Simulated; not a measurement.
## Relaxing tantalum (hcp)

Level of theory: DFT, revPBE, plane waves (420 eV) with PAW, scalar-relativistic. The PAW files were generated under PBE, with cores re-solved for the functional.

k-point mesh 12×12×7, Fermi-Dirac smearing 0.1 eV, no spin polarisation. Cell and atoms relax.

Starting structure:

```
Ta
1.0
     2.94513    0.00000    0.00000
    -1.47256    2.55056    0.00000
     0.00000    0.00000    4.80940
Ta
2
Direct
  0.33333 0.66667 0.25000
  0.66667 0.33333 0.75000
```

Question: What cell does the relaxation end in?

Answer: P6_3/mmc with a = 2.912 Å, c = 5.169 Å (c/a = 1.775); 18.98 Å³ per atom against 18.06 at the start (5.1 %).

Question: How much energy does the relaxation gain?

Answer: 70.6 meV per atom.

Path of the relaxation (the plane waves are chosen anew near the end, which can shift the energy a little):

```tsv
step	E − E(final) (meV/atom)	V (Å³/atom)	P (GPa)	max force (eV/Å)
0	70.57	18.063	9.96	0.000
1	25.32	19.483	-4.64	0.000
2	7.06	19.154	-1.77	0.000
3	1.18	18.914	0.66	0.000
4	0.70	18.977	-0.01	0.000
5	0.00	18.977	0.02	0.000
6	0.00	18.979	0.00	0.000
7	0.00	18.979	0.00	0.000
```

The revPBE relaxation behind this (2 atoms in its input) needed 5 s of wall time on 2 threads (processor not recorded). The program was a development build.
